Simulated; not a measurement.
All numbers below come from DFT PBE, scalar-relativistic, plane waves, PAW. All cells share a 420 eV cutoff and Γ-centred k meshes spaced at most about 0.3 Å⁻¹ (about 0.25 or finer for metals, 2π included). No spin polarisation in the final relaxations.

These are static total energies at zero pressure.

Two forms of CuW were relaxed alike.

A.

```xyz
2
Lattice="2.6500 0.0000 0.0000 0.0000 2.6500 0.0000 0.0000 0.0000 4.0077" Properties=species:S:1:pos:R:3 pbc="T T T"
Cu    0.0000    0.0000    0.0000
W     1.3250    1.3250    2.0038
```

B.

```xyz
2
Lattice="2.7088 0.0000 0.0000 -1.3544 2.3459 0.0000 0.0000 0.0000 4.5451" Properties=species:S:1:pos:R:3 pbc="T T T"
Cu    1.3544    0.7820    0.0000
W     0.0000    0.0000    2.2725
```

Problem. Which would you expect to be lower, and how large is the difference?

Solution. A is lower, by 56 meV/atom. A has the CuAu (L1_0) type, space group P4/mmm (No. 123), 14.1 Å³/atom and no gap on its mesh; B has Cu and W ordered on hcp sites, space group P-6m2 (No. 187), 14.4 Å³/atom and no gap. Even the lower one lies +0.37 eV/atom against the reference forms of the elements (uncorrected), so neither is stable at this level. In A, Cu has 4 Cu at 2.65 Å and 8 W at 2.74 Å; W has 4 W at 2.65 Å and 8 Cu at 2.74 Å. In B, around Cu lie 6 Cu at 2.71 Å and 6 W at 2.76 Å; W is surrounded by 6 W at 2.71 Å and 6 Cu at 2.76 Å. Both come from invented guesses.

These runs have no spin–orbit coupling, which can matter for W. Cells relaxed within their symmetry can be saddle points.

Time and hardware: of two of the runs behind this (PBE cell relaxation; inputs of 2 atoms), the shorter took 89 s of wall time and the longer 2.2 min, on one thread of Intel Xeon Platinum 8259CL (Skylake/Cascade Lake). Launch command: `dft run input.yaml --threads 1 --pin off --max-ram 2560MiB --backend cpu --events-out ev --progress --plain --runs-dir out`. The hosts were shared, so the times are rough. The program was a development build.
